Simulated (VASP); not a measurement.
Runs of VASP 6.6.1 on Si3H3C. The cell holds a slab with vacuum, 14 atoms: a = 3.840 Å, b = 3.840 Å, c = 23.635 Å, α = 90.00°, β = 90.00°, γ = 120.00°. The cell was built by a generator and needn't be a form met in nature.

| task | level | potentials or basis | cell | cutoff (eV) | gap on the mesh (eV) | largest force (eV/Å) |
| --- | --- | --- | --- | --- | --- | --- |
| relaxation of the atoms | LDA | VASP PAW LDA potentials, release 64 (Si, C, H) | atoms relaxed | 520 | 0.89 | 0.02 |
| relaxation of the atoms | r2SCAN | VASP PAW PBE potentials, release 64 (Si, C, H) | atoms relaxed | 520 | 1.25 | 0.01 |
| relaxation of the atoms | PBE+D3(BJ) | VASP PAW PBE potentials, release 64 (Si, C, H) | atoms relaxed | 520 | (b) | 0.01 |
| relaxation of the atoms | PBEsol | VASP PAW PBE potentials, release 64 (Si, C, H) | atoms relaxed | 520 | 0.91 | 0.01 |
| relaxation of the atoms | PBE | VASP PAW PBE potentials, release 64 (Si, C, H) | atoms relaxed | 520 | 1.05 | 0.01 |
| relaxation of the atoms | RPBE | VASP PAW PBE potentials, release 64 (Si, C, H) | atoms relaxed | 520 | (a) | 0.01 |

Alike in all rows: no spin polarisation; k mesh 6 × 6 × 1; smearing fermi-dirac 0.05 eV.

**Question.** Estimate the missing entries.

**Answer.** (a) 1.14; (b) 1.03.

Caveats: the PAW data sets were made with another functional, which shifts forces and pressure a little (some runs).

A k mesh can miss the band edges.

Not every run made on this cell is shown here.

Wall time of the runs with 14 atoms in the input: PBEsol relaxation, 2.4 min; PBE+D3(BJ) relaxation, 2.7 min; LDA relaxation, 3.3 min; RPBE relaxation, 5.2 min; PBE relaxation, 5.4 min; r2SCAN relaxation, 13 min. They ran on 4 MPI ranks of various AMD EPYC and Intel Xeon processors. Launch command: `mpirun -np 4 vasp_std > vasp.out`. This isn't a like-for-like benchmark. The hosts were shared, so the times are rough.
